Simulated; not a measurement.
**Polymorphs of In₃Se₂**

Level of theory: DFT PBE, scalar-relativistic, plane waves, PAW. Settings: cutoff 420 eV, Γ-centred meshes spaced at most about 0.3 Å⁻¹, and about 0.25 Å⁻¹ or finer for metals (2π included), Gaussian smearing. No spin polarisation.

Energies over the elements count from the elements' standard structures at the same level, with no fitted energy shifts.

Temperature and zero-point effects are left out. Larger cells and other orderings weren't all tried, so the list isn't exhaustive. For metals, differences of a few meV/atom aren't resolved. In R-3m, P-3m1, P-6m2, P-4m2, I4/mmm an odd number of electrons in the primitive cell allows no gap without spin; a larger cell or a magnetic state could open one. The reference form of Se is held partly by dispersion forces, which this level lacks.

Invented guesses were relaxed alike, and ends that match in structure were merged. ΔE counts from the first row. Coordination counts Se atoms around In (those within 1.25 times the shortest such distance or 1.15 times the sum of covalent radii, 1.27 where that leaves under three; a plus sign parts nearer from farther groups; the shortest distance is added where it exceeds 1.18 times the sum of covalent radii; a slash parts the counts of unlike sites). The ends were matched against large subsets of the Crystallography Open Database and the Materials Project, so a missing match doesn't prove that a structure is unreported.

```
#                         reached from              type and space group  atoms  Å³/atom         coordination  ΔE (meV/atom)  gap on mesh (eV)  in databases
1  a cell proposed by chemical analogy  anti-tetradymite, R-3m (No. 166)      5     28.0    In 3/6 from 3.1 Å              0              0.00      no match
2                Ti3C2 type (P6_3/mmc)                P6_3/mmc (No. 194)     10     31.7    In 3/6 from 3.2 Å             77              0.00      no match
3  a cell proposed by chemical analogy                   P-3m1 (No. 164)      5     31.6    In 3/6 from 3.3 Å             80              0.00      no match
4  a cell proposed by chemical analogy                   P-6m2 (No. 187)      5     30.9    In 3/6 from 3.3 Å             86              0.00      no match
5                   P2Rh3 type (P-4m2)                   P-4m2 (No. 115)      5     28.6  In 4/4+1 from 3.3 Å            118              0.00      no match
6                          random cell                  I4/mmm (No. 139)      5     29.4    In 4/4 from 3.2 Å            119              0.00      no match
7            anti-corundum type (R-3c)     anti-corundum, R-3c (No. 167)     10     32.9                 In 4            190              0.00      no match
```

The lowest: Space group R-3m (No. 166), trigonal, a = 4.168 Å, c = 27.925 Å. In on a site of symmetry 3m has 3 Se at 2.86 Å and 3 In at 3.25 Å; In on a site of symmetry -3m is surrounded by 6 Se at 3.14 Å; Se has 3 In at 2.86 Å and 3 In at 3.14 Å. Its energy over the elements is −0.39 eV/atom. It lies below the elements, which doesn't yet make it stable against other compounds or structures. An observed structure of this formula, if there is one, may be missing.

```cif
data_structure
_symmetry_space_group_name_H-M 'R-3m:H'
_symmetry_Int_Tables_number 166
_cell_length_a 4.1678
_cell_length_b 4.1678
_cell_length_c 27.9250
_cell_angle_alpha 90.000
_cell_angle_beta 90.000
_cell_angle_gamma 120.000
_cell_volume 420.08
loop_
_atom_site_label
_atom_site_type_symbol
_atom_site_symmetry_multiplicity
_atom_site_Wyckoff_symbol
_atom_site_fract_x
_atom_site_fract_y
_atom_site_fract_z
_atom_site_occupancy
In1 In 6 c 0.00000 0.00000 0.79417 1
In2 In 3 a 0.00000 0.00000 0.00000 1
Se1 Se 6 c 0.66667 0.33333 0.73902 1
```

The second: Space group P6_3/mmc (No. 194), hexagonal, a = 4.308 Å, c = 19.745 Å. Around In on a site of symmetry 3m lie 3 Se at 2.86 Å and 1 In at 3.12 Å; In on a site of symmetry -3m is surrounded by 6 Se at 3.17 Å; Se has 3 In at 2.86 Å and 3 In at 3.17 Å. Counting Se atoms around In, the first has In 3/6 from 3.1 Å and the second has In 3/6 from 3.2 Å. Cells relaxed within their symmetry can be saddle points. Some types were kept out of the candidates beforehand, so the set may lack a known form.
